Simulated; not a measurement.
The calculation used DFT PBE, scalar-relativistic, plane waves, PAW. All cells share a 420 eV cutoff and Γ-centred k meshes spaced at most about 0.3 Å⁻¹ (about 0.25 or finer for metals, 2π included). No spin polarisation.

Each guess is relaxed in cell and atoms at zero pressure, on a coarse mesh first where it starts far from rest and then on a converged one. The steps can't lower the symmetry of the start, but it can rise. Energies are static (0 K, no zero-point motion).

Two unrelaxed guesses for Be₂ZnTe₃:

A.

```yaml
crystal:
  lattice:
    - [3.97116, 0.00000, 0.00000]
    - [-1.98558, 3.43913, 0.00000]
    - [0.00000, 0.00000, 9.72732]
  atoms:
    - { symbol: Be, position: [0.66667, 0.33333, 0.33333] }
    - { symbol: Be, position: [0.33333, 0.66667, 0.66667] }
    - { symbol: Zn, position: [0.00000, 0.00000, 0.00000] }
    - { symbol: Te, position: [0.33333, 0.66667, 0.16667] }
    - { symbol: Te, position: [0.00000, 0.00000, 0.50000] }
    - { symbol: Te, position: [0.66667, 0.33333, 0.83333] }
```

B.

```yaml
crystal:
  lattice:
    - [-1.98558, 1.98558, 8.42411]
    - [1.98558, -1.98558, 8.42411]
    - [1.98558, 1.98558, -8.42411]
  atoms:
    - { symbol: Be, position: [0.83333, 0.83333, 0.00000] }
    - { symbol: Be, position: [0.16667, 0.16667, 0.00000] }
    - { symbol: Zn, position: [0.50000, 0.50000, 0.00000] }
    - { symbol: Te, position: [0.66667, 0.66667, 0.00000] }
    - { symbol: Te, position: [0.00000, 0.00000, 0.00000] }
    - { symbol: Te, position: [0.33333, 0.33333, 0.00000] }
```

**Question.** Where do they end, and which end is lower?

**Answer.** A ends lower, by 19 meV/atom. A: P-3m1 at 22.1 Å³/atom → P-3m1 at 20.8 Å³/atom; B: I4/mmm at 22.1 Å³/atom → I4/mmm at 21.0 Å³/atom. Counting Te atoms around Be and Zn (those within 1.25 times the shortest such distance or 1.15 times the sum of covalent radii), the end of A and the end of B both have Be 6, Zn 6. End of A. Conventional cell: a = 3.870 Å, c = 9.645 Å. Around Be lie 6 Te at 2.64–2.75 Å; around Zn lie 6 Te at 2.88 Å; Te on a site of symmetry 3m is surrounded by 3 Be at 2.64 Å and 3 Zn at 2.88 Å; 1 more site not described. End of B. Conventional cell: a = 3.912 Å, c = 16.480 Å. Around Be lie 1 Te at 2.57 Å and 5 Te at 2.77–2.78 Å; around Zn lie 6 Te at 2.77–2.89 Å; Te on a site of symmetry 4mm is surrounded by 1 Be at 2.57 Å, 4 Be at 2.77 Å and 1 Zn at 2.89 Å; 1 more site not described.

Ends held by symmetry can be saddle points. Even the lowest of the cells shown lies +0.05 eV/atom against the elements. For metals, differences of a few meV/atom aren't resolved. These runs have no spin–orbit coupling, which can matter for Te. Some candidate types were left out of the draw beforehand, so a known form may be missing.
